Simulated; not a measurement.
A relaxation of cell and atoms of an ordered 8-atom cell of In4P3N on the zincblende lattice (P-4m2) with the program, at the level PBE. The start is a rough guess from atomic radii.

```yaml
crystal:
  lattice:
    - [3.8276951466, 0.0, 0.0]
    - [0.0, 3.8276951466, 0.0]
    - [0.0, 0.0, 10.8263567778]
  atoms:
    - { symbol: "N", position: [0.0, 0.0, 0.0] }
    - { symbol: In, position: [0.0, 0.5, 0.875] }
    - { symbol: P, position: [0.5, 0.5, 0.75] }
    - { symbol: In, position: [0.5, 0.0, 0.625] }
    - { symbol: P, position: [0.0, 0.0, 0.5] }
    - { symbol: In, position: [0.0, 0.5, 0.375] }
    - { symbol: P, position: [0.5, 0.5, 0.25] }
    - { symbol: In, position: [0.5, 0.0, 0.125] }
kpoints:
  mp_grid: { grid: [6, 6, 2] }
hamiltonian:
  xc: pbe
scf:
  occupations: { method: fermi_dirac, width: 0.02 }
relax:
  f_tol: 0.005
  cell: {}
```

The trajectory has 9 recorded frames, each with fractional positions and then forces in eV/Å along x, y and z. Some frames, the last among them, repeat a geometry solved again on a basis re-selected at its cell; pressure is positive in compression.

Step 1: energy 0.0 meV/atom from step 1, largest force component 3.852 eV/Å, pressure +20.62 GPa; a = 3.828 Å, b = 3.828 Å, c = 10.826 Å, α = 90.00°, β = 90.00°, γ = 90.00°
```
N  0.0000 0.0000 0.0000     0.000   0.000   0.000
In 0.0000 0.5000 0.8750     0.000   0.000   3.852
P  0.5000 0.5000 0.7500     0.000   0.000   0.346
In 0.5000 0.0000 0.6250     0.000   0.000   0.053
P  0.0000 0.0000 0.5000     0.000   0.000   0.000
In 0.0000 0.5000 0.3750     0.000   0.000  -0.053
P  0.5000 0.5000 0.2500     0.000   0.000  -0.346
In 0.5000 0.0000 0.1250     0.000   0.000  -3.852
```

Step 2: energy -289.7 meV/atom from step 1, largest force component 1.073 eV/Å, pressure +6.65 GPa; a = 3.959 Å, b = 3.959 Å, c = 11.144 Å, α = 90.00°, β = 90.00°, γ = 90.00°
```
N  0.0000 0.0000 0.0000     0.000   0.000   0.000
In 0.0000 0.5000 0.8930     0.000   0.000   1.073
P  0.5000 0.5000 0.7584     0.000   0.000   0.432
In 0.5000 0.0000 0.6281     0.000   0.000   0.332
P  0.0000 0.0000 0.5000     0.000   0.000   0.000
In 0.0000 0.5000 0.3719     0.000   0.000  -0.332
P  0.5000 0.5000 0.2416     0.000   0.000  -0.432
In 0.5000 0.0000 0.1070     0.000   0.000  -1.073
```

Step 3: energy -343.8 meV/atom from step 1, largest force component 0.105 eV/Å, pressure +1.88 GPa; a = 3.996 Å, b = 3.996 Å, c = 11.466 Å, α = 90.00°, β = 90.00°, γ = 90.00°
```
N  0.0000 0.0000 0.0000     0.000   0.000   0.000
In 0.0000 0.5000 0.9037     0.000   0.000   0.105
P  0.5000 0.5000 0.7681     0.000   0.000   0.096
In 0.5000 0.0000 0.6343     0.000   0.000   0.059
P  0.0000 0.0000 0.5000     0.000   0.000   0.000
In 0.0000 0.5000 0.3657     0.000   0.000  -0.059
P  0.5000 0.5000 0.2319     0.000   0.000  -0.096
In 0.5000 0.0000 0.0963     0.000   0.000  -0.105
```

Task: Estimate where the relaxation ends.

Result:
Step 4: energy -348.5 meV/atom from step 1, largest force component 0.034 eV/Å, pressure +0.32 GPa; a = 4.051 Å, b = 4.051 Å, c = 11.377 Å, α = 90.00°, β = 90.00°, γ = 90.00°
```
N  0.0000 0.0000 0.0000     0.000   0.000   0.000
In 0.0000 0.5000 0.9055     0.000   0.000   0.034
P  0.5000 0.5000 0.7701     0.000   0.000   0.031
In 0.5000 0.0000 0.6357     0.000   0.000  -0.009
P  0.0000 0.0000 0.5000     0.000   0.000   0.000
In 0.0000 0.5000 0.3643     0.000   0.000   0.009
P  0.5000 0.5000 0.2299     0.000   0.000  -0.031
In 0.5000 0.0000 0.0945     0.000   0.000  -0.034
```

Step 5: energy -348.6 meV/atom from step 1, largest force component 0.006 eV/Å, pressure +0.01 GPa; a = 4.061 Å, b = 4.061 Å, c = 11.371 Å, α = 90.00°, β = 90.00°, γ = 90.00°
```
N  0.0000 0.0000 0.0000     0.000   0.000   0.000
In 0.0000 0.5000 0.9061     0.000   0.000  -0.001
P  0.5000 0.5000 0.7707     0.000   0.000   0.006
In 0.5000 0.0000 0.6360     0.000   0.000  -0.002
P  0.0000 0.0000 0.5000     0.000   0.000   0.000
In 0.0000 0.5000 0.3640     0.000   0.000   0.002
P  0.5000 0.5000 0.2293     0.000   0.000  -0.006
In 0.5000 0.0000 0.0939     0.000   0.000   0.001
```

Step 6: energy -348.6 meV/atom from step 1, largest force component 0.001 eV/Å, pressure 0.00 GPa; a = 4.061 Å, b = 4.061 Å, c = 11.368 Å, α = 90.00°, β = 90.00°, γ = 90.00°
```
N  0.0000 0.0000 0.0000     0.000   0.000   0.000
In 0.0000 0.5000 0.9061     0.000   0.000   0.000
P  0.5000 0.5000 0.7708     0.000   0.000   0.001
In 0.5000 0.0000 0.6360     0.000   0.000  -0.001
P  0.0000 0.0000 0.5000     0.000   0.000   0.000
In 0.0000 0.5000 0.3640     0.000   0.000   0.001
P  0.5000 0.5000 0.2292     0.000   0.000  -0.001
In 0.5000 0.0000 0.0939     0.000   0.000   0.000
```

Step 7: energy -352.5 meV/atom from step 1, largest force component 0.001 eV/Å, pressure +0.16 GPa; a = 4.061 Å, b = 4.061 Å, c = 11.368 Å, α = 90.00°, β = 90.00°, γ = 90.00°
```
N  0.0000 0.0000 0.0000     0.000   0.000   0.000
In 0.0000 0.5000 0.9061     0.000   0.000   0.001
P  0.5000 0.5000 0.7708     0.000   0.000   0.001
In 0.5000 0.0000 0.6360     0.000   0.000  -0.001
P  0.0000 0.0000 0.5000     0.000   0.000   0.000
In 0.0000 0.5000 0.3640     0.000   0.000   0.001
P  0.5000 0.5000 0.2292     0.000   0.000  -0.001
In 0.5000 0.0000 0.0939     0.000   0.000  -0.001
```

Step 8: energy -352.5 meV/atom from step 1, largest force component 0.002 eV/Å, pressure +0.01 GPa; a = 4.064 Å, b = 4.064 Å, c = 11.376 Å, α = 90.00°, β = 90.00°, γ = 90.00°
```
N  0.0000 0.0000 0.0000     0.000   0.000   0.000
In 0.0000 0.5000 0.9061     0.000   0.000  -0.002
P  0.5000 0.5000 0.7708     0.000   0.000  -0.001
In 0.5000 0.0000 0.6360     0.000   0.000   0.001
P  0.0000 0.0000 0.5000     0.000   0.000   0.000
In 0.0000 0.5000 0.3640     0.000   0.000  -0.001
P  0.5000 0.5000 0.2292     0.000   0.000   0.001
In 0.5000 0.0000 0.0939     0.000   0.000   0.002
```

Step 9: energy -352.6 meV/atom from step 1, largest force component 0.002 eV/Å, pressure +0.01 GPa; a = 4.064 Å, b = 4.064 Å, c = 11.376 Å, α = 90.00°, β = 90.00°, γ = 90.00°
```
N  0.0000 0.0000 0.0000     0.000   0.000   0.000
In 0.0000 0.5000 0.9061     0.000   0.000  -0.002
P  0.5000 0.5000 0.7708     0.000   0.000  -0.001
In 0.5000 0.0000 0.6360     0.000   0.000   0.001
P  0.0000 0.0000 0.5000     0.000   0.000   0.000
In 0.0000 0.5000 0.3640     0.000   0.000  -0.001
P  0.5000 0.5000 0.2292     0.000   0.000   0.001
In 0.5000 0.0000 0.0939     0.000   0.000   0.002
```

The walk took 7 steps, besides SCFs solved again on a fresh basis, and changed the volume by +18.5 %. The last SCF, on a fresh basis, lies 353 meV an atom below the first. Final cell: the symmetry is P-4m2 (No. 115, tetragonal); conventional cell a = 4.064 Å, c = 11.376 Å, 23.49 Å³ an atom. N has 4 In at 2.30 Å; In has 2 N at 2.30 Å and 2 P at 2.55 Å; P has 4 In at 2.55 Å; In has 4 P at 2.55 Å.

Command: `dft run input.yaml --threads 4 --pin off --max-ram 6451MiB --backend cpu --events-out ev --progress --plain --runs-dir out`. Wall time 32 s on 4 threads of Arm Neoverse V1, with other jobs on the host, load about 0.5 per core; peak host memory 0.55 GiB.

The structure was generated, not taken from experiment, and needn't be the ground state; spin polarisation is off.
